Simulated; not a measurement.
The cell below belongs to a search over invented structures; it isn't taken from experiment.

Input and command of a plane-wave DFT calculation:

```yaml
crystal:
  lattice:
    - [0.0, 2.7379328578, 2.7379328578]
    - [2.7379328578, 0.0, 2.7379328578]
    - [2.7379328578, 2.7379328578, 0.0]
  atoms:
    - { symbol: Co, position: [0.0, 0.0, 0.0] }
    - { symbol: Co, position: [0.25, 0.25, 0.25] }
    - { symbol: Ge, position: [0.5, 0.5, 0.5] }
basis:
  ecutwfc: 420
kpoints:
  mp_grid: { grid: [12, 12, 12] }
hamiltonian:
  xc: pbe
scf:
  occupations: { method: gaussian, width: 0.1 }
output:
  forces: true
  stress: true
  eigenvalues: true
relax:
  adjacent_minimum: "off"
  f_tol: 0.01
  max_steps: 40
  cell: { stress_tol: 0.05 }
```

```bash
dft run input.yaml --threads 1 --pin off --max-ram 2560MiB --backend cpu --events-out ev --progress --plain --runs-dir out
```

Processor: Intel(R) Xeon(R) Platinum 8259CL CPU @ 2.50GHz (Skylake/Cascade Lake), 1 thread, on a host shared with other jobs.

**Question.** How long does it run, and how much memory does it take?

**Answer.** About 75 s, peak memory 0.47 GiB. It solves 29 bands at 72 k points (after reduction by symmetry) with about 749 plane waves (on the last cell), in 33 SCF iterations over 4 ionic steps.
